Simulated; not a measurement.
## Structure search for TaMo4

All numbers below come from an electronic-structure code, DFT PBE, scalar-relativistic, plane waves, PAW. Settings: cutoff 420 eV, Γ-centred meshes spaced at most about 0.3 Å⁻¹, and about 0.25 Å⁻¹ or finer for metals (2π included), Gaussian smearing. Cells run with spin keep no moment; the others have no spin polarisation.

Energies over the elements count from the elements' standard structures at the same level, with no fitted energy shifts.

These are static total energies at zero pressure. Larger cells and other orderings weren't all tried, so the list isn't exhaustive. Spin–orbit coupling, which can matter for Ta, is left out.

Invented guesses were relaxed alike, and ends that match in structure were merged. ΔE counts from the first row. Coordination counts all near atoms (those within 1.25 times the shortest distance at each site; a plus sign parts nearer from farther groups; a slash parts the counts of unlike sites). The ends were matched against large subsets of the Crystallography Open Database and the Materials Project, so a missing match doesn't prove that a structure is unreported.

```tsv
#	reached from	type and space group	atoms	Å³/atom	coordination	ΔE (meV/atom)	gap on mesh (eV)	in databases	checks
1	a relaxed cell, shaken at random and relaxed again	C2/m (No. 12)	5	16.2	Ta 8+6, Mo 8+6	0	0.00	no match	no imaginary mode at Γ (other wave vectors untested)
2	random cell	P4/mmm (No. 123)	5	18.7	Ta 2+8, Mo 5	1258	0.00	no match	-
3	SnI4 type (P-43m)	P-43m (No. 215)	5	19.8	Ta 4, Mo 4	1581	0.00	no match	-
4	CrGa4 type (Im-3m)	Im-3m (No. 229)	5	20.1	Ta 8, Mo 2+6	1693	0.00	no match	-
5	random cell	Pm-3m (No. 221)	5	20.5	Ta 6, Mo 2/12+8	2137	0.00	no match	-
```

The lowest: Space group C2/m (No. 12), monoclinic, a = 13.117 Å, b = 4.499 Å, c = 2.775 Å, β = 98.0°. Ta is surrounded by 6 Mo at 2.77 Å, 2 Ta at 2.78 Å and 6 Mo at 3.19 Å; around Mo on its first site lie 6 Mo at 2.72–2.80 Å, 2 Ta at 2.77 Å, 4 Mo at 3.16–3.25 Å and 2 Ta at 3.19 Å; around Mo on its second site lie 7 Mo at 2.72–2.78 Å, 1 Ta at 2.77 Å, 5 Mo at 3.16–3.20 Å and 1 Ta at 3.19 Å. Its energy over the elements is −0.07 eV/atom. Whether it is stable depends on the other phases of the system, which aren't compared here. An observed structure of this formula, if there is one, may be missing.

```
Ta Mo
1.0
     6.55826   -2.24968    0.00000
     6.55826    2.24968    0.00000
    -0.38620    0.00000    2.74840
Ta Mo
1 4
Direct
  0.00000 0.00000 0.50000
  0.39797 0.39797 0.09460
  0.60203 0.60203 0.90539
  0.79906 0.79906 0.70447
  0.20094 0.20094 0.29552
```

The second: Space group P4/mmm (No. 123), tetragonal, a = 5.944 Å, c = 2.639 Å. Ta is surrounded by 2 Ta at 2.64 Å and 8 Mo at 3.20 Å; Mo is surrounded by 1 Mo at 2.36 Å, 4 Mo at 2.53–2.64 Å and 2 Ta at 3.20 Å. Counting all near atoms, the first has Ta 8+6, Mo 8+6 and the second has Ta 2+8, Mo 5. Shaken at random and relaxed again, row 2 falls into row 1, 1.26 eV/atom lower, so it is a saddle point or a shallow minimum. Cells without such a test can be saddle points.

```
Ta Mo
1.0
     5.94439    0.00000    0.00000
     0.00000    5.94439    0.00000
     0.00000    0.00000    2.63898
Ta Mo
1 4
Cartesian
  0.0000 0.0000 1.3195
  1.1809 2.9722 1.3195
  4.7635 2.9722 1.3195
  2.9722 4.7635 1.3195
  2.9722 1.1809 1.3195
```

Some structure types and database cells were kept out of the candidates from the start, so a known form may be missing.
